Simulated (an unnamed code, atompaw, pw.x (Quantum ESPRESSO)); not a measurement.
From atom to crystal: PAW (atompaw) potential for F (Z = 9)

- Element: fluorine
- Generator: atompaw 4.2.0.5
- Type: PAW
- Functional: LDA (PW92)
- Relativity: scalar-relativistic
- Frozen core: [He]
- Valence charge: 7
- Reference configuration: 2s2 2p5
- Partial waves: 2s (bound): rc 1.60 bohr; 2s channel at -1.85 Ry: rc 1.60 bohr; 2p (bound): rc 1.60 bohr; 2p channel at 3.25 Ry: rc 1.60 bohr
- Local potential: vpsmatchnc scheme with l = 2 at 1 Ry, radius 1.20 bohr
- Core correction: smooth core density matched at 1.20 bohr
- Augmentation charge: besselshape compensation charge, radius 1.25 bohr; PAW radius 1.60 bohr; waves and projectors: custom polynom2 7 10 vanderbiltortho

Atomic tests: cutoffs needed: 25 Ry and 35 Ry (the cutoffs (Ry, on a coarse ladder) from which the occupation-weighted sum of valence levels, in a spherical-Bessel basis at the reference potential, stays within 10 and 1 mRy of its value at 400 Ry); ghost test: no extra level below or beside the all-electron valence levels (s, p, d, f tested) (spherical-Bessel basis up to 400 Ry, 20 bohr box); lowest eigenvalue of the overlap operator: 0.86 (p channel).

Crystal test: fcc F in pw.x 7.5, no spin, 17³ k-points, Fermi–Dirac smearing 0.01 Ry, cutoffs 45/450 Ry. The reference is all-electron LAPW (unnamed code) with the same functional, mesh and smearing; V0 and B0 come from Birch–Murnaghan fits to the pressures at five volumes. Errors are pseudo minus all-electron; Δ is the rms difference of the E(V) curves that follow from these fits, minima aligned, over ±6 % about the mean V0. Mesh and smearing are coarse, so the numbers serve the comparison and aren't converged zero-temperature values; the lattice is a test structure that the element need not adopt.

```json
{"V (Å³/atom)": "8.091", "P all-electron (GPa)": "5.47", "P pseudo (GPa)": "5.44"}
{"V (Å³/atom)": "8.304", "P all-electron (GPa)": "2.48", "P pseudo (GPa)": "2.46"}
{"V (Å³/atom)": "8.517", "P all-electron (GPa)": "-0.06", "P pseudo (GPa)": "-0.09"}
{"V (Å³/atom)": "8.730", "P all-electron (GPa)": "-2.23", "P pseudo (GPa)": "-2.25"}
{"V (Å³/atom)": "8.943", "P all-electron (GPa)": "-4.07", "P pseudo (GPa)": "-4.09"}
```

All-electron: a0 = 3.241 Å (V0 = 8.51 Å³/atom), B0 = 94.1 GPa.

Pseudopotential: mean pressure error (GPa): -0.03; a0 (Å): 3.241; a0 error (%): -0.01; B0 error (%): +0.1; Δ (meV/atom): 0.1.

Question: At the middle volume, how do free energy and pressure move when the wave cutoff is lowered (ecutrho held at 450 Ry)?

Answer:

| cutoff (Ry) | shift of F (meV/atom) | shift of P (GPa) |
| --- | --- | --- |
| 20 | +197.2 | -29.49 |
| 27 | +7.1 | -0.13 |
| 36 | +2.0 | -0.21 |

The run at the middle volume (165 k-points, 6 iterations) took about 2.8 s on one core of a shared host (AMD EPYC 9R45 96-Core Processor, 96 threads, 376 GiB, load 19).
